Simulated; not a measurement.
Theory: DFT PBE, scalar-relativistic, plane waves, PAW. Settings: cutoff 420 eV, Γ-centred meshes spaced at most about 0.3 Å⁻¹, and about 0.25 Å⁻¹ or finer for metals (2π included), Gaussian smearing. No spin polarisation.

All energies are static (0 K, no zero-point motion).

Question: Which of these relaxed structures of Tl2Sn2H5 is the lowest in energy?
1.

```xyz
9
Lattice="4.3509 0.0000 0.0000 0.0000 4.3509 0.0000 0.0000 0.0000 7.8665" Properties=species:S:1:pos:R:3 pbc="T T T"
Tl    0.0000    0.0000    0.0000
Tl    0.0000    0.0000    3.9332
Sn    2.1754    2.1754    1.8464
Sn    2.1754    2.1754    6.0201
H     2.1754    0.0000    2.0526
H     2.1754    0.0000    5.8138
H     2.1754    2.1754    3.9332
H     0.0000    2.1754    2.0526
H     0.0000    2.1754    5.8138
```

2.

```xyz
9
Lattice="1.6229 0.9370 14.9618 -1.6229 0.9370 14.9618 0.0000 -1.8739 14.9618" Properties=species:S:1:pos:R:3 pbc="T T T"
Tl    0.0000    0.0000    2.8313
Tl    0.0000    0.0000   42.0541
Sn    0.0000    0.0000    9.1076
Sn    0.0000    0.0000   35.7778
H     0.0000    0.9370   14.9618
H    -0.8114   -0.4685   14.9618
H     0.8114   -0.4685   14.9618
H     0.0000    0.0000   22.4427
H     0.0000    0.0000    0.0000
```

Answer: 1. The other, cell 2, lies 294 meV/atom higher. Forms: cell 1 P4/mmm; cell 2 R-3m. Counting H atoms around Sn and Tl (those within 1.25 times the shortest such distance or 1.15 times the sum of covalent radii; a plus sign parts nearer from farther groups; the shortest distance is added where it is long for a bond; a slash parts the counts of unlike sites): cell 1 has Tl 8 from 3.0 Å/12 from 2.9 Å, Sn 5; cell 2 has Tl 1+6 from 2.8 Å, Sn 3 from 2.5 Å. Both come from invented guesses. Even the lowest of the cells shown lies +0.37 eV/atom against the elements.

Weakly bound directions are ill-defined at this level, which has no dispersion term (R-3m), and this can change margins and order among such cells. These runs have no spin–orbit coupling, which can matter for Tl. With hydrogen, zero-point motion can shift such differences by 10 meV/atom or more. Cells relaxed within their symmetry can be saddle points. Some candidate types were left out of the draw beforehand, so a known form may be missing.
